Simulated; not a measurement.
A relaxed cell of Ti2NO is given with its symmetry left out. The cell was found from a structure generator's guess, not taken from experiment.

Theory: DFT PBE, scalar-relativistic, plane waves, PAW. Cutoff 420 eV, Γ-centred mesh, Gaussian smearing, no spin polarisation.

```
Ti N O
1.0
     1.50999    0.87179    4.97854
    -1.50999    0.87179    4.97854
     0.00000   -1.74359    4.97854
Ti N O
2 1 1
Direct
  0.24049 0.24049 0.24049
  0.75951 0.75951 0.75951
  0.50000 0.50000 0.50000
  0.00000 0.00000 0.00000
```

Formation energies are uncorrected and refer to the elements' standard structures at the same level (N₂, O₂ as molecules).

Question: What space group does it have?

Answer: R-3m (No. 166), with N and O ordered on rock salt sites. Conventional cell: a = 3.020 Å, c = 14.936 Å. Around Ti lie 3 N at 2.06 Å, 3 O at 2.23 Å and 3 Ti at 2.81 Å; around N lie 6 Ti at 2.06 Å; O has 6 Ti at 2.23 Å.

Question: How far does it lie from the elements in energy?

Answer: −2.11 eV/atom. Whether it is stable depends on the other phases of the system, which aren't compared here.

Question: Is it a metal?

Answer: Yes, bands cross the Fermi level on the 18×18×18 mesh.

The last run used an 18×18×18 mesh for its 4-atom cell and Gaussian smearing of 0.10 eV. An odd number of electrons in the primitive cell allows no gap without spin; a larger cell or a magnetic state could open one. Symmetry constrained the relaxation, so the result can be a saddle point.

Wall time of the runs with 4 atoms in the input, where recorded: PBE single point, 8.9 s; PBE cell relaxation (2 runs), 43 s to 2 min each. They ran on one thread of Intel Xeon Platinum 8375C (Ice Lake). Launch command: `dft run input.yaml --threads 1 --pin off --max-ram 2560MiB --backend cpu --events-out ev --progress --plain --runs-dir out`. This isn't a like-for-like benchmark. The hosts were shared, so the times are rough. The program was a development build.
